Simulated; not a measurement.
# Computed properties of Hf3SiO8 (anatase sites, Cm)

All numbers come from an electronic-structure code. Simulation only: non-magnetic, and no claim that this is the phase found in nature.

The cell is a 12-atom cell of Hf3SiO8 built on the anatase structure (relaxed group Cm); cell and atoms were relaxed with r2SCAN. It is monoclinic, Cm (No. 8); conventional cell a = 10.837 Å, b = 3.919 Å, c = 7.636 Å, β = 110.7°, 12.64 Å³ an atom. Hf is surrounded by 6 O at 2.01–2.46 Å; Hf is surrounded by 6 O at 2.01–2.17 Å; O is surrounded by 3 Hf at 2.02–2.10 Å; O is surrounded by 1 Si at 1.75 Å and 2 Hf at 2.01–2.46 Å; O is surrounded by 3 Hf at 2.01–2.08 Å; O is surrounded by 3 Hf at 2.02–2.11 Å; Hf is surrounded by 6 O at 2.02–2.11 Å; Si is surrounded by 6 O at 1.75–1.99 Å (further sites aren't listed).

Gaps on the r2SCAN cell, each the least over its mesh and the special points:

| level | k mesh | gap (eV) | kind | edges | least direct gap (eV) |
| --- | --- | --- | --- | --- | --- |
| PBE | 8×8×4 | 4.01 | indirect | D₂–A (0.10) → Γ | 4.23 |
| PBE+SOC | 8×8×4 | 4.01 | indirect | (0.240, -1/4, -1/2) → Γ | 4.22 |
| r2SCAN | 8×8×4 | 4.54 | indirect | (0.240, -1/4, -1/2) → Γ | 4.71 |
| HSE06 | 4×4×2 | 5.68 | indirect | (0.240, -1/4, -1/2) → Γ | 5.89 |
| PBE0 | 4×4×2 | 6.45 | indirect | (0.240, -1/4, -1/2) → Γ | 6.66 |

PBE: smearing of 0.02 eV; the others have fixed occupations.
Wave cutoffs: 420 eV, 500 eV (r2SCAN).
Points off the special ones are mesh points or PBE's searched band edges, reused at the other levels.

With HSE06 the valence top lies at k = (0.240, -1/4, -1/2) and the conduction bottom at Γ, 5.68 eV higher; the smallest vertical gap, at L₂, is 5.89 eV. Spin-orbit coupling changes the PBE gap by -0.006 eV, to 4.01 eV.

r2SCAN covers 31 % of the step from PBE to HSE06. Spin-orbit coupling moves the least or the direct gap by up to 0.01 eV, so it can be left out where a tenth of an eV counts. All these functionals give a gap of the same kind, indirect.

r2SCAN (ground state on 6×6×4): The clamped-ion dielectric constant comes out as a tensor with principal values 3.72, 3.81, 3.82. Born charges, averaged over directions: Hf +4.75 to +5.07, O -2.55 to -2.19, Si +4.27 e. The program notes that the ground state's band table doesn't vouch for all the bands that the response reads.

Only the levels marked +SOC include spin-orbit coupling.

Coordinates of k points refer to the reciprocal vectors of the primitive cell of the runs.

The meshes of the hybrids are coarse, so their gaps aren't converged to the digits shown.

Cost: 8 timed runs behind this (inputs of 12 atoms) needed 13 s to 3.3 min of wall time each (median 63 s), on one NVIDIA H100 GPU, with 2 threads of AMD EPYC 7R13 (Zen 3). Among them: PBE band structure, 13 s; r2SCAN single point, 24 s; r2SCAN relaxation, 46 s; HSE06 single point, 80 s; PBE0 single point, 88 s; PBE relaxation, 1.9 min. Each time covers all that its run computed. The hosts were shared with other jobs. The program was a development build.
